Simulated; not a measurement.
All numbers below come from DFT PBE, scalar-relativistic, plane waves, PAW. All cells share a 420 eV cutoff and Γ-centred k meshes spaced about 0.3 Å⁻¹ or finer (0.25 for metals, 2π included). No spin polarisation.

Relaxed structures of Lu2SiO5, with energies over the first row. Coordination counts O atoms around Lu and Si (those within 1.25 times the shortest such distance or 1.15 times the sum of covalent radii, 1.27 where that leaves under three; a plus sign parts nearer from farther groups; a slash parts the counts of unlike sites).

```tsv
#	form	sites	V (Å³/atom)	coordination	ΔE (meV/atom)
1	Cmc2_1	Lu 8b; Si 4a; O 4a, 8b, 8b	13.1	Lu 6, Si 4	0
2	C2/m	Lu 4i, 4i; Si 4i; O 4i, 4i, 8j, 4g	12.5	Lu 5/6, Si 4+1	1
```

A further structure, relaxed alike:

```yaml
crystal:
  lattice:
    - [1.97935, -5.28705, 0.00000]
    - [1.97935, 5.28705, 0.00000]
    - [0.00000, 0.00000, 9.93820]
  atoms:
    - { symbol: Lu, position: [0.14123, 0.85877, 0.57479] }
    - { symbol: Lu, position: [0.14123, 0.85877, 0.92521] }
    - { symbol: Lu, position: [0.85877, 0.14123, 0.07479] }
    - { symbol: Lu, position: [0.85877, 0.14123, 0.42521] }
    - { symbol: Si, position: [0.83065, 0.16935, 0.75000] }
    - { symbol: Si, position: [0.16935, 0.83065, 0.25000] }
    - { symbol: O, position: [0.94558, 0.05442, 0.62574] }
    - { symbol: O, position: [0.94558, 0.05442, 0.87426] }
    - { symbol: O, position: [0.71351, 0.28649, 0.88909] }
    - { symbol: O, position: [0.71351, 0.28649, 0.61091] }
    - { symbol: O, position: [0.05442, 0.94558, 0.12574] }
    - { symbol: O, position: [0.05442, 0.94558, 0.37426] }
    - { symbol: O, position: [0.28649, 0.71351, 0.38909] }
    - { symbol: O, position: [0.28649, 0.71351, 0.11091] }
    - { symbol: O, position: [0.28995, 0.71005, 0.75000] }
    - { symbol: O, position: [0.71005, 0.28995, 0.25000] }
```

Question: Where does it fall in the ranking, and at what energy?

Answer: It is the highest, 139 meV/atom above row 1, with space group Cmcm (No. 63) and 13.0 Å³/atom. Counting O atoms around Lu and Si, this cell has Lu 6, Si 4+2 and row 1 has Lu 6, Si 4. Around Lu lie 4 O at 2.13–2.19 Å, 2 O at 2.35–2.40 Å and 3 Si at 3.24–3.31 Å; around Si lie 2 O at 1.73 Å, 2 O at 1.86 Å, 2 O at 2.03 Å and 6 Lu at 3.24–3.31 Å; around O on a site of symmetry m lie 1 Si at 1.73 Å and 2 Lu at 2.13–2.19 Å; around O on a second site of symmetry m lie 1 Si at 1.86 Å, 2 Lu at 2.15 Å and 1 Lu at 2.40 Å; 1 more site not described.

Cells relaxed within their symmetry can be saddle points. The part of the Crystallography Open Database at hand lists Lu2SiO5 in space groups No. 14, 15; no cell shown has one of them.

Run times: 3 of the runs behind this (PBE cell relaxation; inputs of 16 atoms) took 5.9 to 15 min of wall time each, on one thread of Intel Xeon Platinum 8375C (Ice Lake). Launch command: `dft run input.yaml --threads 1 --pin off --max-ram 2560MiB --backend cpu --events-out ev --progress --plain --runs-dir out`. The hosts were shared, and the program was a development build.
